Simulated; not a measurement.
Level of theory: DFT PBE, scalar-relativistic, plane waves, PAW. All cells share a 420 eV cutoff and Γ-centred k meshes spaced at most about 0.3 Å⁻¹ (about 0.25 or finer for metals, 2π included). No spin polarisation.

All energies are static (0 K, no zero-point motion).

Two forms of Ga₃BSb₂ were relaxed alike.

1.

```cif
data_structure
_symmetry_space_group_name_H-M 'P3m1'
_symmetry_Int_Tables_number 156
_cell_length_a 3.7523
_cell_length_b 3.7523
_cell_length_c 10.7736
_cell_angle_alpha 90.000
_cell_angle_beta 90.000
_cell_angle_gamma 120.000
_cell_volume 131.37
loop_
_atom_site_label
_atom_site_type_symbol
_atom_site_symmetry_multiplicity
_atom_site_Wyckoff_symbol
_atom_site_fract_x
_atom_site_fract_y
_atom_site_fract_z
_atom_site_occupancy
Ga1 Ga 1 c 0.66667 0.33333 0.08070 1
Ga2 Ga 1 c 0.66667 0.33333 0.43433 1
Ga3 Ga 1 a 0.00000 0.00000 0.58797 1
B1 B 1 a 0.00000 0.00000 0.78160 1
Sb1 Sb 1 b 0.33333 0.66667 0.85022 1
Sb2 Sb 1 b 0.33333 0.66667 0.26518 1
```

2.

```cif
data_structure
_symmetry_space_group_name_H-M 'P3m1'
_symmetry_Int_Tables_number 156
_cell_length_a 3.7647
_cell_length_b 3.7647
_cell_length_c 10.6993
_cell_angle_alpha 90.000
_cell_angle_beta 90.000
_cell_angle_gamma 120.000
_cell_volume 131.33
loop_
_atom_site_label
_atom_site_type_symbol
_atom_site_symmetry_multiplicity
_atom_site_Wyckoff_symbol
_atom_site_fract_x
_atom_site_fract_y
_atom_site_fract_z
_atom_site_occupancy
Ga1 Ga 1 a 0.00000 0.00000 0.66364 1
Ga2 Ga 1 c 0.66667 0.33333 0.83189 1
Ga3 Ga 1 a 0.00000 0.00000 0.31902 1
B1 B 1 a 0.00000 0.00000 0.12358 1
Sb1 Sb 1 b 0.33333 0.66667 0.05017 1
Sb2 Sb 1 b 0.33333 0.66667 0.48169 1
```

Question: Which is lower in energy, and by how much?

Answer: Cell 1 is lower, by 9 meV/atom. Cell 1 has space group P3m1 (No. 156), 21.9 Å³/atom and no gap on its mesh; cell 2 has space group P3m1 (No. 156), 21.9 Å³/atom and no gap. The shortest distance is 2.09 Å (Ga–B) in cell 1 and 2.09 Å (Ga–B) in cell 2. Even the lower one lies +0.25 eV/atom against the reference forms of the elements (uncorrected), so neither is stable at this level. In cell 1, around Ga on its first site lie 3 Sb at 2.94 Å and 3 Sb at 3.30 Å; B is surrounded by 1 Ga at 2.09 Å and 3 Sb at 2.29 Å; Sb on its first site has 3 B at 2.29 Å and 3 Ga at 3.30 Å; 3 more sites not described. In cell 2, Ga on its first site has 3 Ga at 2.82 Å and 3 Sb at 2.92 Å; around B lie 1 Ga at 2.09 Å and 3 Sb at 2.31 Å; Sb on its first site has 3 B at 2.31 Å and 3 Ga at 3.19 Å; 3 more sites not described. Both come from invented guesses.

The k mesh leaves some 4 meV/atom of noise in the energy of each metallic cell. Spin–orbit coupling, which can matter for Sb, is left out. Cells relaxed within their symmetry can be saddle points.
